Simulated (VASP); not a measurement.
# Si2W (Fm-3m) in VASP: reference runs

How does Si2W come out in PBE? The cell is run as given.

Everything below comes from runs of VASP 6.6.1. Logs are shortened: lines on timing, memory, paths and dates and some standing lists are left out, and cuts for length are marked.

## Step 1: The structure

The structure is cubic, space group Fm-3m (No. 225). Conventional cell: a = 5.748 Å, b = 5.748 Å, c = 5.748 Å, α = 90.00°, β = 90.00°, γ = 90.00°. Si (site symmetry -43m) is surrounded by 4 W at 2.49 Å. Around W (site symmetry m-3m) lie 8 Si at 2.49 Å.

The cell was built by a generator and needn't be a form met in nature.

## Step 2: Single point, PBE

INCAR

```
SYSTEM = Si2W
  PREC = Accurate
  ENCUT = 520
  EDIFF = 1E-7
  ISMEAR = -1
  SIGMA = 0.05
  LREAL = .FALSE.
  LASPH = .TRUE.
  NELM = 80
  ALGO = Normal
  ISIF = 2
  LWAVE = .FALSE.
  LCHARG = .FALSE.
  GGA = PE
  NBANDS = 18
```

KPOINTS

```
regular mesh
0
G
  8 8 8
  0 0 0
```

POSCAR

```
Si2W
1.0
    0.0000000000      2.8741980800      2.8741980800
    2.8741980800      0.0000000000      2.8741980800
    2.8741980800      2.8741980800      0.0000000000
Si W
2 1
Direct
    0.2500000000      0.2500000000      0.2500000000
    0.7500000000      0.7500000000      0.7500000000
    0.0000000000      0.0000000000      0.0000000000
```

Potentials or basis: VASP PAW PBE potentials, release 64 (Si, W_sv).

Command:

```
> cat potpaw_PBE.64/Si/POTCAR potpaw_PBE.64/W_sv/POTCAR > POTCAR
> mpirun -np 1 vasp_std > vasp.out
```

OUTCAR:

```text
SYSTEM = Si2W
   PREC = Accurate
   ENCUT = 520
   EDIFF = 1E-7
   ISMEAR = -1
   LREAL = .FALSE.
   LASPH = .TRUE.
   NELM = 80
   ISIF = 2
   GGA = PE

 ion  position               nearest neighbor table
   1  0.250  0.250  0.250-   3 2.49   3 2.49   3 2.49   3 2.49   2 2.87   2 2.87   2 2.87   2 2.87
                             2 2.87   2 2.87
   2  0.750  0.750  0.750-   3 2.49   3 2.49   3 2.49   3 2.49   1 2.87   1 2.87   1 2.87   1 2.87
                             1 2.87   1 2.87
   3  0.000  0.000  0.000-   2 2.49   1 2.49   2 2.49   1 2.49   2 2.49   2 2.49   1 2.49   1 2.49

  LATTYP: Found a face centered cubic cell.
 ALAT       =     5.7483961600

  Lattice vectors:

 A1 = (   0.0000000000,   2.8741980800,   2.8741980800)
 A2 = (   2.8741980800,   0.0000000000,   2.8741980800)
 A3 = (   2.8741980800,   2.8741980800,   0.0000000000)

Analysis of symmetry for initial positions (statically):
=====================================================================
 Subroutine PRICEL returns:
 Original cell was already a primitive cell.

 Routine SETGRP: Setting up the symmetry group for a
 face centered cubic supercell.

 Subroutine GETGRP returns: Found 48 space group operations
 (whereof 48 operations were pure point group operations)
 out of a pool of 48 trial point group operations.

The static configuration has the point symmetry O_h .

Analysis of symmetry for dynamics (positions and initial velocities):
=====================================================================
 Subroutine PRICEL returns:
 Original cell was already a primitive cell.

 Routine SETGRP: Setting up the symmetry group for a
 face centered cubic supercell.

 Subroutine GETGRP returns: Found 48 space group operations
 (whereof 48 operations were pure point group operations)
 out of a pool of 48 trial point group operations.

The dynamic configuration has the point symmetry O_h .

 Subroutine INISYM returns: Found 48 space group operations
 (whereof 48 operations are pure point group operations),
 and found     1 'primitive' translations

----------------------------------------------------------------------------------------

                                     Primitive cell

  volume of cell :      47.4876

  direct lattice vectors                    reciprocal lattice vectors
     0.000000000  2.874198080  2.874198080    -0.173961566  0.173961566  0.173961566
     2.874198080  0.000000000  2.874198080     0.173961566 -0.173961566  0.173961566
     2.874198080  2.874198080  0.000000000     0.173961566  0.173961566 -0.173961566

  length of vectors
     4.064729906  4.064729906  4.064729906     0.301310271  0.301310271  0.301310271

  position of ions in fractional coordinates (direct lattice)
     0.250000000  0.250000000  0.250000000
     0.750000000  0.750000000  0.750000000
     0.000000000  0.000000000  0.000000000

  ion indices of the primitive-cell ions
   primitive index   ion index
                 1           1
                 2           2
                 3           3

----------------------------------------------------------------------------------------

 KPOINTS: regular mesh

Automatic generation of k-mesh.
 Grid dimensions read from file:
 generate k-points for:    8    8    8

 Generating k-lattice:

  Cartesian coordinates                     Fractional coordinates (reciprocal lattice)
    -0.021745196  0.021745196  0.021745196     0.125000000  0.000000000  0.000000000
     0.021745196 -0.021745196  0.021745196     0.000000000  0.125000000  0.000000000
     0.021745196  0.021745196 -0.021745196     0.000000000  0.000000000  0.125000000

  Length of vectors
     0.037663784  0.037663784  0.037663784

  Shift w.r.t. Gamma in fractional coordinates (k-lattice)
     0.000000000  0.000000000  0.000000000

 Subroutine IBZKPT returns following result:
 ===========================================

 Found     29 irreducible k-points:

 Following reciprocal coordinates:
            Coordinates               Weight
  0.000000  0.000000  0.000000      1.000000
  0.125000  0.000000  0.000000      8.000000
  0.250000  0.000000  0.000000      8.000000
  0.375000  0.000000  0.000000      8.000000
  0.500000  0.000000  0.000000      4.000000
  0.125000  0.125000  0.000000      6.000000
[... 16 lines left out ...]
  0.500000  0.250000  0.125000     48.000000
 -0.375000  0.250000  0.125000     24.000000
 [... further k-points ...]
   k-points           NKPTS =     29   k-points in BZ     NKDIM =     29   number of bands    NBANDS=     18
   number of dos      NEDOS =    301   number of ions     NIONS =      3
   total plane-waves  NPLWV =  27000
   dimension x,y,z NGX =    30 NGY =   30 NGZ =   30
   dimension x,y,z NGXF=    60 NGYF=   60 NGZF=   60
   ions per type =               2   1
   NGX,Y,Z   is equivalent  to a cutoff of  12.27, 12.27, 12.27 a.u.
   NGXF,Y,Z  is equivalent  to a cutoff of  24.54, 24.54, 24.54 a.u.
 SYSTEM =  Si2W
   PREC   = accura    normal or accurate (medium, high low for compatibility)
   ISTART =      0    job   : 0-new  1-cont  2-samecut
   ICHARG =      2    charge: 1-file 2-atom 10-const
   ISPIN  =      1    spin polarized calculation?
   LNONCOLLINEAR =      F non collinear calculations
   LSORBIT =      F    spin-orbit coupling
   LASPH  =      T    aspherical Exc in radial PAW
   ENCUT  =  520.0 eV  38.22 Ry    6.18 a.u.   7.56  7.56  7.56*2*pi/ulx,y,z
   NELM   =     80;   NELMIN=  2; NELMDL= -5     # of ELM steps
   EDIFF  = 0.1E-06   stopping-criterion for ELM
   LREAL  =      F    real-space projection
   EDIFFG = 0.1E-05   stopping-criterion for IOM
   NSW    =      0    number of steps for IOM
   IBRION =     -1    ionic relax: 0-MD 1-quasi-New 2-CG
   NFREE  =      0    steps in history (QN), initial steepest desc. (CG)
   ISIF   =      2    stress and relaxation
   ISYM   =      2    0-nonsym 1-usesym 2-fastsym
   POTIM  = 0.5000    time-step for ionic-motion
   TEBEG  =    0.0;   TEEND  =   0.0 temperature during run
   PSTRESS=    0.0 pullay stress
   NELECT =      22.0000    total number of electrons
   NUPDOWN=      -1.0000    fix difference up-down
   EMIN   =  10.00;   EMAX   =-10.00  energy-range for DOS
   EFERMI =   0.00;   METHOD = LEGACY
   ISMEAR =    -1;   SIGMA  =   0.05  broadening in eV -4-tet -1-fermi 0-gaus
   EFERMI_NEDOS =   21; number of points for ismear=-14 and -15
   IALGO  =     38    algorithm
   IMIX   =      4    mixing-type and parameters
     AMIX     =   0.40;   BMIX     =  1.00
     AMIX_MAG =   1.60;   BMIX_MAG =  1.00
  volume/ion in A,a.u.               =      15.83       106.82
  Fermi-wavevector in a.u.,A,eV,Ry     =   1.266745  2.393800 21.832475  1.604642
  Thomas-Fermi vector in A             =   2.399929
   LORBIT       =      0    0 simple, 1 ext, 2 COOP (PROOUT), +10 PAW based schemes
   GGA     = PE    functional components
   LHFCALC =     F    Hartree Fock is set to
   AEXX    =    0.0000 exact exchange contribution
   IVDW    =     0    specifies the selected vdW correction
   LEPSILON=     F    determine dielectric tensor
   LRPA    =     F    only Hartree local field effects (RPA)
 non-spin polarized calculation
  energy-cutoff  :      520.00
  volume of cell :       47.49
 maximum number of plane-waves:      1303
   NGX = 15   NGY = 15   NGZ = 15

 number of electron      22.0000002 magnetization

 Free energy of the ion-electron system (eV)
  ---------------------------------------------------
  ext. energy  EPLUGINS =         0.00000000
  ---------------------------------------------------
  free energy    TOTEN  =       -22.13492866 eV

  energy without entropy =      -22.12199180  energy(sigma->0) =      -22.12846023

 E-fermi :   9.3529     XC(G=0): -11.5154

 val. band max:        9.2981410869   @ k =  -0.2500   0.5000   0.2500
 cond. band min:       9.3814357421   @ k =  -0.1250   0.1250   0.0000
 fundamental gap:      0.0832946551
 Fermi energy:         9.3528940701

 k-point     1 :       0.0000    0.0000    0.0000
  band No.  band energies     occupation
      1     -63.8050      2.00000
      2     -28.1935      2.00000
      3     -28.1935      2.00000
      4     -28.1935      2.00000
      5      -3.0949      2.00000
      6       4.5586      2.00000
[... 10 lines left out ...]
     17      13.9459      0.00000
     18      17.1188      0.00000

 k-point     2 :       0.1250    0.0000    0.0000
  band No.  band energies     occupation
      1     -63.8050      2.00000
      2     -28.1993      2.00000
      3     -28.1944      2.00000
      4     -28.1944      2.00000
      5      -2.8605      2.00000
      6       3.8355      2.00000
[... 10 lines left out ...]
     17      13.8642      0.00000
     18      17.3793      0.00000

 k-point     3 :       0.2500    0.0000    0.0000
  band No.  band energies     occupation
      1     -63.8048      2.00000
      2     -28.2130      2.00000
      3     -28.1966      2.00000
      4     -28.1966      2.00000
      5      -2.1929      2.00000
      6       2.6861      2.00000
[... 10 lines left out ...]
     17      15.1360      0.00000
     18      17.9404      0.00000

 k-point     4 :       0.3750    0.0000    0.0000
  band No.  band energies     occupation
      1     -63.8045      2.00000
      2     -28.2268      2.00000
      3     -28.1987      2.00000
      4     -28.1987      2.00000
      5      -1.2285      2.00000
      6       1.6046      2.00000
[... 10 lines left out ...]
     17      16.3176      0.00000
     18      18.6881      0.00000

 k-point     5 :       0.5000    0.0000    0.0000
  band No.  band energies     occupation
      1     -63.8044      2.00000
      2     -28.2324      2.00000
      3     -28.1996      2.00000
      4     -28.1996      2.00000
      5      -0.5214      2.00000
      6       0.9121      2.00000
[... 10 lines left out ...]
     17      16.7267      0.00000
     18      17.9419      0.00000

 k-point     6 :       0.1250    0.1250    0.0000
  band No.  band energies     occupation
      1     -63.8050      2.00000
      2     -28.1993      2.00000
      3     -28.1957      2.00000
      4     -28.1957      2.00000
      5      -2.7807      2.00000
      6       3.7385      2.00000
[... 10 lines left out ...]
     17      13.6297      0.00000
     18      17.1799      0.00000

 k-point     7 :       0.2500    0.1250    0.0000
  band No.  band energies     occupation
      1     -63.8048      2.00000
      2     -28.2095      2.00000
      3     -28.1981      2.00000
      4     -28.1976      2.00000
      5      -2.2509      2.00000
      6       2.9022      2.00000
[... 10 lines left out ...]
     17      15.0377      0.00000
     18      16.8467      0.00000

 k-point     8 :       0.3750    0.1250    0.0000
  band No.  band energies     occupation
      1     -63.8046      2.00000
      2     -28.2224      2.00000
      3     -28.2005      2.00000
      4     -28.2002      2.00000
      5      -1.3617      2.00000
      6       1.9383      2.00000
[... 10 lines left out ...]
     17      16.4068      0.00000
     18      16.6397      0.00000
[... 229 lines left out ...]
     17      16.5097      0.00000
     18      17.5428      0.00000

 k-point    20 :      -0.3750    0.3750    0.0000
  band No.  band energies     occupation
      1     -63.8042      2.00000
      2     -28.2254      2.00000
      3     -28.2163      2.00000
      4     -28.2054      2.00000
      5       1.0556      2.00000
      6       1.0705      2.00000
[... 10 lines left out ...]
     17      16.0676      0.00000
     18      18.4268      0.00000

 k-point    21 :       0.5000    0.5000    0.0000
  band No.  band energies     occupation
      1     -63.8043      2.00000
      2     -28.2322      2.00000
      3     -28.2081      2.00000
      4     -28.2081      2.00000
      5       0.8854      2.00000
      6       1.6677      2.00000
[... 10 lines left out ...]
     17      16.7252      0.00000
     18      17.8950      0.00000

 k-point    22 :       0.3750    0.2500    0.1250
  band No.  band energies     occupation
      1     -63.8046      2.00000
      2     -28.2169      2.00000
      3     -28.2037      2.00000
      4     -28.1991      2.00000
      5      -1.5982      2.00000
      6       2.3211      2.00000
[... 10 lines left out ...]
     17      16.0941      0.00000
     18      16.5301      0.00000

 k-point    23 :       0.5000    0.2500    0.1250
  band No.  band energies     occupation
      1     -63.8044      2.00000
      2     -28.2243      2.00000
      3     -28.2083      2.00000
      4     -28.2015      2.00000
      5      -0.6408      2.00000
      6       1.6281      2.00000
[... 10 lines left out ...]
     17      16.5002      0.00000
     18      16.9495      0.00000

 k-point    24 :      -0.3750    0.2500    0.1250
  band No.  band energies     occupation
      1     -63.8043      2.00000
      2     -28.2274      2.00000
      3     -28.2099      2.00000
      4     -28.2027      2.00000
      5       0.1134      2.00000
      6       1.0405      2.00000
[... 10 lines left out ...]
     17      16.5998      0.00000
     18      17.7133      0.00000

 [... further k-points ...]

------------------------ aborting loop because EDIFF is reached ----------------------------------------

  FORCE on cell =-STRESS in cart. coord.  units (eV):
  Direction    XX          YY          ZZ          XY          YZ          ZX
  --------------------------------------------------------------------------------------
  -------------------------------------------------------------------------------------
  Total        3.4423186      3.4423186      3.4423186     -0.0000000     -0.0000000      0.0000000
  in kB      116.1399331    116.1399331    116.1399331     -0.0000000     -0.0000000      0.0000000
  external PRESSURE =     116.1399331 kB  Pullay stress =       0.0000000 kB

 VOLUME and BASIS-vectors are now :
 -----------------------------------------------------------------------------
  energy-cutoff  :      520.00
  volume of cell :       47.49
      direct lattice vectors                 reciprocal lattice vectors
     0.000000000  2.874198080  2.874198080    -0.173961566  0.173961566  0.173961566
     2.874198080  0.000000000  2.874198080     0.173961566 -0.173961566  0.173961566
     2.874198080  2.874198080  0.000000000     0.173961566  0.173961566 -0.173961566

 POSITION                                       TOTAL-FORCE (eV/Angst)
 -----------------------------------------------------------------------------------
      1.43710      1.43710      1.43710         0.000000      0.000000      0.000000
      4.31130      4.31130      4.31130        -0.000000     -0.000000     -0.000000
      0.00000      0.00000      0.00000        -0.000000      0.000000      0.000000
 -----------------------------------------------------------------------------------
    total drift:                                0.000000     -0.000000     -0.000000

  FREE ENERGIE OF THE ION-ELECTRON SYSTEM (eV)
  ---------------------------------------------------
  free  energy   TOTEN  =       -22.1349286558 eV

  energy  without entropy=      -22.1219918028  energy(sigma->0) =      -22.12846023
```

Wall time 21 s (1 thread of Intel Xeon Platinum 8488C (Sapphire Rapids), shared host); peak memory 0.17 GiB.

What came out:

* Free energy: -22.1349 eV
* Pressure: 11.6 GPa
* Band gap on the k mesh: none (metal or under the smearing width)

The run has no spin-orbit coupling, so splittings on W are missing.
